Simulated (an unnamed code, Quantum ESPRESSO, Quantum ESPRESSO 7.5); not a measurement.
# Ballistic transmission: Cu chain with one N atom in line

Aim: the zero-bias transmission with pwcond for this junction: Cu chain with one N atom in line.

Main program and level: Quantum ESPRESSO 7.5; plane-wave DFT, PBE, GBRV ultrasoft pseudopotentials (cross-check by the unnamed code with PAW datasets).

## Step 1: The starting structure

The cell holds 11 atoms: 10 Cu and 1 N. Its edges and angles: a = 7.500 Å, b = 7.500 Å, c = 24.115 Å, α = 90.0°, β = 90.0°, γ = 90.0°. Regions: left lead, 5 atoms (5 Cu); channel, 1 atom (1 N); right lead, 5 atoms (5 Cu). Vacuum lies along a and b. The structure is stacked along c, and the current runs across the ab planes.

This run has no spin polarisation although its electron count is odd. A spin-polarised state was not tried and may lie lower.

## Step 2: Ground state

One periodic cell holds a stretch of lead, the junction and more lead; the atoms stay as built.

The input, scf.in:

```
&control
  prefix = 'scf'
  outdir = './out'
  pseudo_dir = './pseudo'
  calculation = 'scf'
  tprnfor = .true.
/
&system
  ibrav = 0
  nat = 11
  ntyp = 2
  ecutwfc = 34
  ecutrho = 170
  occupations = 'smearing'
  smearing = 'mv'
  degauss = 0.01
/
&electrons
  conv_thr = 1e-07
  mixing_beta = 0.25
  electron_maxstep = 120
  mixing_mode = 'local-TF'
/
ATOMIC_SPECIES
  Cu  63.5460  cu_pbe_v1.2.uspp.F.UPF
  N   14.0070  n_pbe_v1.2.uspp.F.UPF
CELL_PARAMETERS angstrom
  7.50000000000000 0.00000000000000 0.00000000000000
  0.00000000000000 7.50000000000000 0.00000000000000
  0.00000000000000 0.00000000000000 24.11480000000000
ATOMIC_POSITIONS crystal
  Cu  0.500000000000 0.500000000000 0.000000000000
  Cu  0.500000000000 0.500000000000 0.095377112810
  Cu  0.500000000000 0.500000000000 0.190754225621
  Cu  0.500000000000 0.500000000000 0.286131338431
  Cu  0.500000000000 0.500000000000 0.381508451242
  N   0.500000000000 0.500000000000 0.452311443595
  Cu  0.500000000000 0.500000000000 0.523114435948
  Cu  0.500000000000 0.500000000000 0.618491548758
  Cu  0.500000000000 0.500000000000 0.713868661569
  Cu  0.500000000000 0.500000000000 0.809245774379
  Cu  0.500000000000 0.500000000000 0.904622887190
K_POINTS automatic
  1 1 3 0 0 0
```

Started as:

```console
$ OMP_NUM_THREADS=1 mpirun -n 2 pw.x -nk 1 -in scf.in > scf.out
```

The program printed:

```text
Program PWSCF v.7.5 starts
[citation notice left out]

     Parallel version (MPI & OpenMP), running on       2 processor cores
     Number of MPI processes:                 2
     Threads/MPI process:                     1

     MPI processes distributed on     1 nodes
[...]
Current dimensions of program PWSCF are:
     Max number of different atomic species (ntypx) = 10
     Max number of k-points (npk) =  40000
     Max angular momentum in pseudopotentials (lmaxx) =  4
     Message from routine setup:
     using ibrav=0 with symmetry is DISCOURAGED, use correct ibrav instead

     R & G space division:  proc/nbgrp/npool/nimage =       2
     Subspace diagonalization in iterative solution of the eigenvalue problem:
     a serial algorithm will be used

     Parallelization info
     --------------------
     sticks:   dense  smooth     PW     G-vecs:    dense   smooth      PW
     Min        1354    1088    276               171388   122572   15674
     Max        1355    1089    277               171405   122581   15683
     Sum        2709    2177    553               342793   245153   31357

     Using Slab Decomposition

     bravais-lattice index     =            0
     lattice parameter (alat)  =      14.1729  a.u.
     unit-cell volume          =    9153.8289 (a.u.)^3
     number of atoms/cell      =           11
     number of atomic types    =            2
     number of electrons       =       195.00
     number of Kohn-Sham states=          118
     kinetic-energy cutoff     =      34.0000  Ry
     charge density cutoff     =     170.0000  Ry
     scf convergence threshold =      1.0E-07
     mixing beta               =       0.2500
     number of iterations used =            8  local-TF  mixing
     Exchange-correlation= SLA  PW   PBE  PBE
                           (   1   4   3   4   0   0   0)

     celldm(1)=  14.172946  celldm(2)=   0.000000  celldm(3)=   0.000000
     celldm(4)=   0.000000  celldm(5)=   0.000000  celldm(6)=   0.000000

     crystal axes: (cart. coord. in units of alat)
               a(1) = (   1.000000   0.000000   0.000000 )
               a(2) = (   0.000000   1.000000   0.000000 )
               a(3) = (   0.000000   0.000000   3.215307 )

     reciprocal axes: (cart. coord. in units 2 pi/alat)
               b(1) = (  1.000000  0.000000  0.000000 )
               b(2) = (  0.000000  1.000000  0.000000 )
               b(3) = (  0.000000  0.000000  0.311012 )

     PseudoPot. # 1 for Cu read from file:
     ./pseudo/cu_pbe_v1.2.uspp.F.UPF
     Pseudo is Ultrasoft + core correction, Zval = 19.0
     Generated by new atomic code, or converted to UPF format
     Using radial grid of  867 points,  6 beta functions with:
                l(1) =   0
                l(2) =   0
                l(3) =   1
                l(4) =   1
                l(5) =   2
                l(6) =   2
     Q(r) pseudized with  8 coefficients,  rinner =    1.150   1.150   1.150
                                                       1.150   1.150

     PseudoPot. # 2 for N  read from file:
     ./pseudo/n_pbe_v1.2.uspp.F.UPF
     Pseudo is Ultrasoft + core correction, Zval =  5.0
     Generated by new atomic code, or converted to UPF format
     Using radial grid of  729 points,  4 beta functions with:
                l(1) =   0
                l(2) =   0
                l(3) =   1
                l(4) =   1
     Q(r) pseudized with  8 coefficients,  rinner =    0.900   0.900   0.900

     atomic species   valence    mass     pseudopotential
     Cu               19.00    63.54600     Cu( 1.00)
     N                 5.00    14.00700     N ( 1.00)

      8 Sym. Ops. (no inversion) found

   Cartesian axes

     site n.     atom                  positions (alat units)
         1        Cu     tau(   1) = (   0.5000000   0.5000000   0.0000000  )
         2        Cu     tau(   2) = (   0.5000000   0.5000000   0.3066667  )
         3        Cu     tau(   3) = (   0.5000000   0.5000000   0.6133333  )
         4        Cu     tau(   4) = (   0.5000000   0.5000000   0.9200000  )
         5        Cu     tau(   5) = (   0.5000000   0.5000000   1.2266667  )
         6        N      tau(   6) = (   0.5000000   0.5000000   1.4543200  )
         7        Cu     tau(   7) = (   0.5000000   0.5000000   1.6819733  )
         8        Cu     tau(   8) = (   0.5000000   0.5000000   1.9886400  )
         9        Cu     tau(   9) = (   0.5000000   0.5000000   2.2953067  )
        10        Cu     tau(  10) = (   0.5000000   0.5000000   2.6019733  )
        11        Cu     tau(  11) = (   0.5000000   0.5000000   2.9086400  )

     number of k points=     2  Marzari-Vanderbilt smearing, width (Ry)=  0.0100
                       cart. coord. in units 2pi/alat
        k(    1) = (   0.0000000   0.0000000   0.0000000), wk =   0.6666667
        k(    2) = (   0.0000000   0.0000000   0.1036708), wk =   1.3333333

     Dense  grid:   342793 G-vectors     FFT dimensions: (  60,  60, 192)

     Smooth grid:   245153 G-vectors     FFT dimensions: (  54,  54, 180)

     Estimated max dynamical RAM per process >     789.73 MB

     Estimated total dynamical RAM >       1.54 GB

     Initial potential from superposition of free atoms

     starting charge     185.0000, renormalised to     195.0000

     negative rho (up, down):  1.978E-02 0.000E+00
     Starting wfcs are  134 randomized atomic wfcs

     total cpu time spent up to now is        4.3 secs

     per-process dynamical memory:   198.0 Mb

     Self-consistent Calculation

     iteration #  1     ecut=    34.00 Ry     beta= 0.25
     Davidson diagonalization with overlap
     ethr =  1.00E-02,  avg # of iterations =  8.0

     negative rho (up, down):  4.640E-01 0.000E+00

     total cpu time spent up to now is       21.7 secs

     total energy              =   -4041.23461770 Ry
     estimated scf accuracy    <     224.05679178 Ry

     iteration #  2     ecut=    34.00 Ry     beta= 0.25
[...]
negative rho (up, down):  4.562E-01 0.000E+00

[...]
total energy              =   -4055.74515419 Ry
     estimated scf accuracy    <       7.05169800 Ry

     iteration #  3     ecut=    34.00 Ry     beta= 0.25
[...]
negative rho (up, down):  4.151E-01 0.000E+00

[...]
total energy              =   -4056.21909701 Ry
     estimated scf accuracy    <       2.82834469 Ry

     iteration #  4     ecut=    34.00 Ry     beta= 0.25
[...]
negative rho (up, down):  3.546E-01 0.000E+00

[...]
iteration #  9     ecut=    34.00 Ry     beta= 0.25
[...]
negative rho (up, down):  9.586E-02 0.000E+00

[...]
total energy              =   -4056.22057847 Ry
     estimated scf accuracy    <       1.16661600 Ry

     iteration # 10     ecut=    34.00 Ry     beta= 0.25
[...]
negative rho (up, down):  1.061E-01 0.000E+00

[...]
total energy              =   -4056.25247955 Ry
     estimated scf accuracy    <       0.46273167 Ry

     iteration # 11     ecut=    34.00 Ry     beta= 0.25
[...]
negative rho (up, down):  8.680E-02 0.000E+00

[...]
total energy              =   -4056.24833361 Ry
     estimated scf accuracy    <       0.25414557 Ry

     iteration # 12     ecut=    34.00 Ry     beta= 0.25
[...]
negative rho (up, down):  4.346E-02 0.000E+00

[...]
total energy              =   -4056.24609490 Ry
     estimated scf accuracy    <       0.26728054 Ry

[... 33 further iterations ...]
     iteration # 46     ecut=    34.00 Ry     beta= 0.25
[...]
negative rho (up, down):  1.565E-06 0.000E+00

[...]
total energy              =   -4056.23452614 Ry
     estimated scf accuracy    <       0.00028204 Ry

     iteration # 47     ecut=    34.00 Ry     beta= 0.25
[...]
negative rho (up, down):  1.272E-06 0.000E+00

[...]
total energy              =   -4056.23452011 Ry
     estimated scf accuracy    <       0.00041588 Ry

     iteration # 48     ecut=    34.00 Ry     beta= 0.25
[...]
negative rho (up, down):  1.453E-06 0.000E+00

[...]
total energy              =   -4056.23452035 Ry
     estimated scf accuracy    <       0.00028703 Ry

     iteration # 49     ecut=    34.00 Ry     beta= 0.25
[...]
negative rho (up, down):  3.312E-06 0.000E+00

[...]
total energy              =   -4056.23451750 Ry
     estimated scf accuracy    <       0.00012221 Ry

     iteration # 50     ecut=    34.00 Ry     beta= 0.25
[...]
negative rho (up, down):  3.314E-06 0.000E+00

[...]
total energy              =   -4056.23451999 Ry
     estimated scf accuracy    <       0.00001744 Ry

     iteration # 51     ecut=    34.00 Ry     beta= 0.25
[...]
negative rho (up, down):  4.361E-06 0.000E+00

[...]
total energy              =   -4056.23452058 Ry
     estimated scf accuracy    <       0.00000051 Ry

     iteration # 52     ecut=    34.00 Ry     beta= 0.25
[...]
negative rho (up, down):  4.836E-06 0.000E+00

[...]
total energy              =   -4056.23452081 Ry
     estimated scf accuracy    <       0.00000021 Ry

     iteration # 53     ecut=    34.00 Ry     beta= 0.25
[...]
negative rho (up, down):  5.159E-06 0.000E+00

[...]
total energy              =   -4056.23452090 Ry
     estimated scf accuracy    <       0.00000016 Ry

     iteration # 54     ecut=    34.00 Ry     beta= 0.25
[...]
negative rho (up, down):  5.812E-06 0.000E+00

[...]
total energy              =   -4056.23452095 Ry
     estimated scf accuracy    <       0.00000017 Ry

     iteration # 55     ecut=    34.00 Ry     beta= 0.25
[...]
negative rho (up, down):  6.184E-06 0.000E+00

[...]
End of self-consistent calculation

          k = 0.0000 0.0000 0.0000 ( 30717 PWs)   bands (ev):

  -115.8575-115.8574-114.3506-114.3505-114.1313-114.1313-113.9415-113.9315
  -113.9054-113.9051 -73.5708 -73.5706 -73.0695 -73.0695 -73.0694 -73.0694
   -71.9873 -71.9873 -71.7199 -71.7196 -71.6513 -71.6513 -71.6513 -71.6513
   -71.5835 -71.5201 -71.4721 -71.4721 -71.4721 -71.4721 -71.4575 -71.4278
   -71.2848 -71.2848 -71.2761 -71.2761 -71.2492 -71.2492 -71.2490 -71.2490
   -16.9839  -9.0617  -7.0384  -7.0384  -6.6646  -6.3659  -6.2162  -6.0524
    -6.0524  -5.5607  -5.5344  -5.5334  -5.5188  -5.5180  -5.2960  -5.1086
    -5.1086  -5.0275  -5.0275  -4.8820  -4.8820  -4.6851  -4.6708  -4.5847
    -4.5847  -4.4313  -4.4184  -4.4184  -4.3746  -4.3746  -4.3744  -4.3732
    -4.2795  -4.2121  -4.2056  -4.2049  -4.1915  -4.1910  -4.1429  -4.1350
    -4.1345  -4.0859  -4.0859  -4.0260  -4.0247  -3.9157  -3.9143  -3.8547
    -3.8540  -3.8211  -3.8211  -3.7940  -3.7745  -3.6649  -3.5334  -3.5060
    -3.5060  -3.3912  -3.3912  -2.8269  -2.2603  -0.8863  -0.1549  -0.1549
    -0.0098   0.0326   0.0326   0.5701   0.5701   0.9916   0.9916   1.3099
     1.5335   1.5864   1.7945   1.7945   2.2003   2.3412

          k = 0.0000 0.0000 0.1037 ( 30624 PWs)   bands (ev):

  -115.8575-115.8574-114.3506-114.3505-114.1313-114.1312-113.9414-113.9314
  -113.9054-113.9051 -73.5707 -73.5705 -73.0694 -73.0694 -73.0693 -73.0693
   -71.9873 -71.9872 -71.7198 -71.7196 -71.6513 -71.6513 -71.6512 -71.6512
   -71.5835 -71.5200 -71.4721 -71.4721 -71.4720 -71.4720 -71.4574 -71.4277
   -71.2848 -71.2848 -71.2761 -71.2761 -71.2491 -71.2491 -71.2490 -71.2490
   -16.9838  -9.0612  -7.0379  -7.0379  -6.6238  -6.5000  -6.0517  -6.0517
    -6.0245  -5.7392  -5.5342  -5.5330  -5.5186  -5.5175  -5.2105  -5.0951
    -5.0951  -5.0552  -5.0552  -4.8494  -4.8494  -4.6856  -4.6514  -4.6331
    -4.6331  -4.4252  -4.3742  -4.3740  -4.3737  -4.3732  -4.3579  -4.3579
    -4.3491  -4.2054  -4.2045  -4.1912  -4.1903  -4.1473  -4.1350  -4.1344
    -4.1338  -4.1338  -4.1199  -4.0258  -4.0242  -3.9281  -3.9156  -3.9137
    -3.8551  -3.8537  -3.7843  -3.7843  -3.7724  -3.5338  -3.5323  -3.5323
    -3.4842  -3.3789  -3.3789  -3.0523  -2.0179  -1.0988  -0.1773  -0.1773
     0.0917   0.0917   0.1323   0.4754   0.4754   1.1087   1.1087   1.3141
     1.4335   1.6797   1.6797   1.7302   1.9789   2.5685

     the Fermi energy is    -3.4034 ev

!    total energy              =   -4056.23452090 Ry
     estimated scf accuracy    <       0.00000007 Ry
     smearing contrib. (-TS)   =      -0.00114496 Ry
     internal energy E=F+TS    =   -4056.23337594 Ry

     The total energy is F=E-TS. E is the sum of the following terms:
     one-electron contribution =   -6520.56802253 Ry
     hartree contribution      =    3250.78257699 Ry
     xc contribution           =    -391.99848707 Ry
     ewald contribution        =    -394.44944333 Ry

     convergence has been achieved in  55 iterations

     negative rho (up, down):  6.184E-06 0.000E+00

     Forces acting on atoms (cartesian axes, Ry/au):

     atom    1 type  1   force =     0.00000000    0.00000000   -0.00439582
     atom    2 type  1   force =     0.00000000    0.00000000    0.00503384
     atom    3 type  1   force =     0.00000000    0.00000000   -0.00510892
     atom    4 type  1   force =     0.00000000    0.00000000    0.00813858
     atom    5 type  1   force =     0.00000000    0.00000000   -0.01939914
     atom    6 type  2   force =     0.00000000    0.00000000    0.00003090
     atom    7 type  1   force =     0.00000000    0.00000000    0.01948176
     atom    8 type  1   force =     0.00000000    0.00000000   -0.00802559
     atom    9 type  1   force =     0.00000000    0.00000000    0.00514085
     atom   10 type  1   force =     0.00000000    0.00000000   -0.00499401
     atom   11 type  1   force =     0.00000000    0.00000000    0.00409755

     Total force =     0.032022     Total SCF correction =     0.001221

[...]
=------------------------------------------------------------------------------=
   JOB DONE.
=------------------------------------------------------------------------------=
```

Elapsed: 9.4 min, on 2 MPI ranks of Arm Neoverse V2, shared host; peak memory 1.5 GiB.

This step gave:

* free energy: -55187.8821 eV
* Fermi energy: -3.403 eV

The program's own clock; routines nest. Time by routine:

| routine | wall time (s) | calls |
| --- | --- | --- |
| PWSCF | 561.8 | 1 |
| electrons | 555.2 | 1 |
| c_bands | 375.9 | 55 |
| cegterg | 370.1 | 110 |
| h_psi | 225.8 | 342 |
| fftw | 193.5 | 67822 |
| vloc_psi | 168.7 | 342 |
| sum_band | 92.01 | 55 |
| mix_rho | 46.58 | 55 |
| calbec | 41.49 | 460 |
| newd | 34.7 | 56 |
| ffts | 27.95 | 6753 |
| h_psi:calbec | 27.53 | 342 |
| add_vuspsi | 27.48 | 342 |

The run needed 55 iterations to bring the estimated error under 1e-07 Ry; the largest force on any atom, held or free, is 0.50 eV/Å.

[end of part 1 of 4]

[Logs are printed without paths, hosts, clocks, repeated set-up lines and the standing remarks that a program may print on its own settings, such as how far it seeks lower states.]

[Hosts, paths, dates, database ids (printed as entryN), source tags and the programs' standing remarks are cut or masked in the printed files.]

[Maps of the electrostatic potential energy from the unnamed code leave out the sawtooth potential of an applied field or a dipole correction, so their vacuum need not be flat; planar profiles and work functions include it.]
